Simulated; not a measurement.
LiTaF6 (P312) at 2 levels of theory

One geometry, relaxed with PBE; plane waves with PAW potentials, scalar-relativistic. No spin polarisation. Gaps are the least over mesh and band path; pressure is positive in compression.

```cif
data_structure
_symmetry_space_group_name_H-M 'P312'
_symmetry_Int_Tables_number 149
_cell_length_a 5.1316
_cell_length_b 5.1316
_cell_length_c 4.7970
_cell_angle_alpha 90.000
_cell_angle_beta 90.000
_cell_angle_gamma 120.000
_cell_volume 109.40
loop_
_atom_site_label
_atom_site_type_symbol
_atom_site_symmetry_multiplicity
_atom_site_Wyckoff_symbol
_atom_site_fract_x
_atom_site_fract_y
_atom_site_fract_z
_atom_site_occupancy
Li1 Li 1 e 0.66667 0.33333 0.00000 1
Ta1 Ta 1 b 0.00000 0.00000 0.50000 1
F1 F 6 l 0.31753 0.28655 0.73600 1
```

```json
{"level": "PBE", "cutoff (eV)": "420", "k mesh": "6×6×6", "gap (eV)": "6.34", "pressure (GPa)": "0.0"}
```

Question: What comes out on the same cell with r2SCAN?

Answer:
```json
{"level": "r2SCAN", "cutoff (eV)": "500", "k mesh": "6×6×6", "gap (eV)": "6.87", "pressure (GPa)": "-4.1"}
```

Spin-orbit coupling matters for the bands of heavy elements and is left out.

The cell was found from a structure generator's guess, not taken from experiment.

Wall times with 8 atoms in the input, where recorded: PBE cell relaxation, 9 s; PBE single point, 40 s; r2SCAN single point, 60 s. They ran on 4 threads of Arm Neoverse V2. This isn't a like-for-like benchmark. The hosts were shared, so the times are rough. The program was a development build.
